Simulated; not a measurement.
A relaxation computed with an electronic-structure code, from input to last step.

```yaml
crystal:
  lattice:
    - [4.4822505938, 0.0, 0.0]
    - [0.0, 4.4822505938, 0.0]
    - [0.0, 0.0, 4.4822505938]
  atoms:
    - { symbol: Ca, position: [0.0, 0.0, 0.0] }
    - { symbol: Re, position: [0.5, 0.0, 0.0] }
    - { symbol: Re, position: [0.0, 0.5, 0.0] }
    - { symbol: Re, position: [0.0, 0.0, 0.5] }
basis:
  ecutwfc: 420
kpoints:
  mp_grid: { grid: [4, 4, 4] }
hamiltonian:
  xc: pbe
scf:
  occupations: { method: gaussian, width: 0.1 }
  lower_state_search: "off"
output:
  forces: true
  stress: true
  eigenvalues: true
relax:
  adjacent_minimum: "off"
  f_tol: 0.04
  max_steps: 70
  cell: { stress_tol: 0.4 }
```

```bash
dft run input.yaml --threads 1 --pin off --max-ram 2560MiB --backend cpu --events-out ev --progress --plain --runs-dir out
```

All numbers below come from an electronic-structure code, DFT PBE, scalar-relativistic, plane waves, PAW.

Of 4 frames 4 are shown, positions in Å and forces in eV/Å; the SCF threshold varies from step to step. Steps run on the plane waves of an earlier cell, with a Pulay correction in the pressure. The basis is chosen afresh for the last frame, the zero of the energies, and at times for earlier ones too; energy and pressure step there, also at an unchanged geometry.

```xyz
4
Lattice="4.4823 0.0000 0.0000 0.0000 4.4823 0.0000 0.0000 0.0000 4.4823" Properties=species:S:1:pos:R:3:forces:R:3 pbc="T T T" step=1 free_energy_over_end_meV_per_atom=76.72 pressure_GPa=9.76
Ca    0.0000    0.0000    0.0000    0.0000    0.0000    0.0000
Re    2.2411    0.0000    0.0000    0.0000    0.0000    0.0000
Re    0.0000    2.2411    0.0000    0.0000    0.0000    0.0000
Re    0.0000    0.0000    2.2411    0.0000    0.0000    0.0000
4
Lattice="4.6158 0.0000 0.0000 0.0000 4.6158 0.0000 0.0000 0.0000 4.6158" Properties=species:S:1:pos:R:3:forces:R:3 pbc="T T T" step=2 free_energy_over_end_meV_per_atom=3.96 pressure_GPa=1.79
Ca    0.0000    0.0000    0.0000    0.0000    0.0000    0.0000
Re    2.3079    0.0000    0.0000    0.0000    0.0000    0.0000
Re    0.0000    2.3079    0.0000    0.0000    0.0000    0.0000
Re    0.0000    0.0000    2.3079    0.0000    0.0000    0.0000
4
Lattice="4.6481 0.0000 0.0000 0.0000 4.6481 0.0000 0.0000 0.0000 4.6481" Properties=species:S:1:pos:R:3:forces:R:3 pbc="T T T" step=3 free_energy_over_end_meV_per_atom=1.08 pressure_GPa=0.15
Ca    0.0000    0.0000    0.0000    0.0000    0.0000    0.0000
Re    2.3241    0.0000    0.0000    0.0000    0.0000    0.0000
Re    0.0000    2.3241    0.0000    0.0000    0.0000    0.0000
Re    0.0000    0.0000    2.3241    0.0000    0.0000    0.0000
4
Lattice="4.6481 0.0000 0.0000 0.0000 4.6481 0.0000 0.0000 0.0000 4.6481" Properties=species:S:1:pos:R:3:forces:R:3 pbc="T T T" step=4 free_energy_over_end_meV_per_atom=0.00 pressure_GPa=0.15
Ca    0.0000    0.0000    0.0000    0.0000    0.0000    0.0000
Re    2.3241    0.0000    0.0000    0.0000    0.0000    0.0000
Re    0.0000    2.3241    0.0000    0.0000    0.0000    0.0000
Re    0.0000    0.0000    2.3241    0.0000    0.0000    0.0000
```

The start puts this composition into another compound's structure type, which needn't suit it. At the end the space group is Pm-3m (tolerance 0.05 Å).

It took 6.3 s on 1 thread of Arm Neoverse V2, with other jobs on the host, peak memory 0.34 GiB.

The k mesh is coarse. Spin–orbit coupling is left out, which can shift energies with elements as heavy as these.